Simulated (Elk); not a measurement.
## Structural energies of virtual metals along a row

Elk 11.2.3 (with local patches), all-electron APW+lo under PBEsol, scalar-relativistic bands without spin–orbit coupling, R·Kmax = 7.5, k spacing 0.17 Å⁻¹, smearing 0.05 to 0.08 eV. Each row is a metal of one kind of atom with the nuclear charge Z (fractional values are virtual atoms), in bcc, fcc and hcp (c/a = 1.62) at the volume given, which was set and not relaxed, so trends mix Z with V. N(EF) comes from the interpolated density of states. Spin is left out. Energies are extrapolated to zero smearing and carry up to 10 meV/atom of mesh noise.

```csv
Z,V (Å³/atom),fcc − bcc (meV/atom),hcp − bcc (meV/atom),N(EF) bcc (states/eV),sphere radius (bohr)
38.69,35.02,-38,?,2.03,2.60
48.03,21.84,?,-52,0.37,2.60
48.19,21.07,?,-49,0.38,2.60
49.51,27.76,-12,0,0.55,2.60
```

(1) Fill in "fcc − bcc (meV/atom)" for the row "48.03".

(2) Give the missing entry: row "48.19", column "fcc − bcc (meV/atom)".

(3) What belongs in the row "38.69", column "hcp − bcc (meV/atom)"?

Answers

(1) -62.

(2) -84.

(3) -61.

Timing: 12 timed runs behind this needed 13 to 54 s of wall time each (median 22 s), on one thread of Arm Neoverse N1 or Intel Xeon Platinum 8559C (Emerald Rapids). Launch command: `OMP_NUM_THREADS=1 elk`. The hosts were shared, so the times are rough.
